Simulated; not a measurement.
LiTaO3: from a trial structure to a relaxed crystal

These are results of DFT PBE, scalar-relativistic, plane waves, PAW, not measurements. Cutoff 420 eV, Γ-centred k mesh, Gaussian smearing, no spin polarisation in the final step.

LiTaO3 was placed on the sites of a reported CsCrCl3 cell (P6_3mc, No. 186), with Ta in place of Cs, Li in place of Cr, O in place of Cl, at a guessed volume.

```yaml
crystal:
  lattice:
    - [5.29767, 0.00000, 0.00000]
    - [-2.64884, 4.58792, 0.00000]
    - [0.00000, 0.00000, 4.54420]
  atoms:
    - { symbol: Li, position: [0.00000, 0.00000, 0.00140] }
    - { symbol: Li, position: [0.00000, 0.00000, 0.50140] }
    - { symbol: Ta, position: [0.33333, 0.66667, 0.75000] }
    - { symbol: Ta, position: [0.66667, 0.33333, 0.25000] }
    - { symbol: O, position: [0.15720, 0.84280, 0.27720] }
    - { symbol: O, position: [0.31440, 0.15720, 0.77720] }
    - { symbol: O, position: [0.15720, 0.31440, 0.27720] }
    - { symbol: O, position: [0.84280, 0.15720, 0.77720] }
    - { symbol: O, position: [0.68560, 0.84280, 0.27720] }
    - { symbol: O, position: [0.84280, 0.68560, 0.77720] }
```

Cell and atoms relax at zero pressure; the relaxation can't lower the symmetry of the start. After a coarse first stage the cell is made exact in the group found at 0.06 Å.

The zero of energy is the elements' standard structures at the same level (O₂ as a molecule); no fitted shifts are applied.

**Question.** What does it relax into?

**Answer.** It keeps P6_3mc (No. 186), but not the shape of the type it started on. Conventional cell: a = 5.531 Å, c = 5.078 Å. Around Li lie 6 O at 2.03–2.06 Å and 2 Li at 2.54 Å; around Ta lie 3 O at 1.80 Å; O has 1 Ta at 1.80 Å and 2 Li at 2.03–2.06 Å.

```cif
data_structure
_symmetry_space_group_name_H-M 'P6_3mc'
_symmetry_Int_Tables_number 186
_cell_length_a 5.5312
_cell_length_b 5.5312
_cell_length_c 5.0783
_cell_angle_alpha 90.000
_cell_angle_beta 90.000
_cell_angle_gamma 120.000
_cell_volume 134.55
loop_
_atom_site_label
_atom_site_type_symbol
_atom_site_symmetry_multiplicity
_atom_site_Wyckoff_symbol
_atom_site_fract_x
_atom_site_fract_y
_atom_site_fract_z
_atom_site_occupancy
Li1 Li 2 a 0.00000 0.00000 0.08697 1
Ta1 Ta 2 b 0.33333 0.66667 0.49978 1
O1 O 6 c 0.16762 0.83238 0.33209 1
```

**Question.** What are its volume, energy, density and gap?

**Answer.** The volume per atom is 13.46 Å³ and the density is 5.82 g/cm³. The energy over the elements is -2.116 eV/atom. The gap on the 6×6×6 mesh is 2.54 eV.

The final run used a 6×6×6 mesh on its 10-atom cell and 0.02 eV smearing. Spin–orbit coupling is left out. Symmetry constrained the relaxation, so the result can be a saddle point. The steps took about 2.8 core-minutes in all.